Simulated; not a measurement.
# CaC2-type LaC2

The computed numbers are results of PBE, scalar-relativistic (no spin polarisation) in a plane-wave PAW code at 420 eV, Γ-centred 12×12×12 mesh, 0.05 eV Gaussian smearing; PAW files: the program's generated set soft_2.

```
La C
1.0
    -1.97641    1.97641    3.28562
     1.97641   -1.97641    3.28562
     1.97641    1.97641   -3.28562
La C
1 2
Cartesian
  0.0000 0.0000 0.0000
  0.0000 0.0000 2.6380
  0.0000 0.0000 3.9332
```

The start was a prototype's sites filled with these elements; the Crystallography Open Database holds the compound in this structure.

The run above is the reference. The same cell was run again with other input settings; several of them aren't fit for production, so the rows show the settings' effect and aren't properties of the material.

| keys changed | outcome | ΔE (meV/atom) | P (GPa) | gap on the mesh (eV) | cell moment (μB) | largest force component (eV/Å) | SCF iterations | rough core-seconds | new warnings |
| --- | --- | --- | --- | --- | --- | --- | --- | --- | --- |
| none (reference) | converged | 0.0 | 0.0 | metal | – | 0.004 | – | – | – |
| kpoints.mp_grid.grid: [12, 12, 12] → [18, 18, 18] | converged | -0.5 | 0.0 | metal | – | 0.028 | 6 | 16 | – |
| hamiltonian.xc: "pbe" → "lda"; crystal.symmetry: {"detect": false} | converged | – | -6.0 | metal | – | 0.444 | 6 | 80 | – |
| basis.ecutwfc: 420 → "550 eV" | converged | -2.0 | 0.0 | metal | – | 0.002 | 6 | 9 | – |
| scf.occupations.width: 0.05 → null; scf.occupations.method: "gaussian" → "tetrahedron" | converged | -0.3 | 0.0 | metal | – | 0.011 | 6 | 6 | band table not solved further; tetrahedron derivatives may miss energy slope |
| crystal.symmetry: {"detect": false} | converged | 0.0 | 0.0 | metal | – | 0.004 | 6 | 80 | – |
| scf.eigensolver.kind: "davidson"; basis.precision: "f64" | converged | 0.0 | 0.0 | metal | – | 0.004 | 7 | 7 | – |

ΔE is the energy with the smearing extrapolated to zero. It is left out where the change alters the Hamiltonian or the spin treatment. The varied runs start from atomic densities (corrected by the program's trained start where that serves), with the default search for lower states unless a row changes it.

Task: What happens with these changes: hamiltonian.dispersion: "d3bj"; accuracy: "medium"?

Result: outcome converged, P (GPa) -2.2, gap on the mesh (eV) metal, largest force component (eV/Å) 0.010, SCF iterations 6, rough core-seconds 6.

The pair part of a dispersion correction pulls inward (a three-body part mostly pushes out), and in metals and ionic crystals with large ions it often overbinds.

2 further runs (cut off, refused for memory, with changed atoms or starts, or in doubt) are left out.

Of the reference: Spin–orbit coupling, which matters for such heavy elements, is left out. The cell is a metal with an odd number of electrons, and spin polarisation wasn't tried.
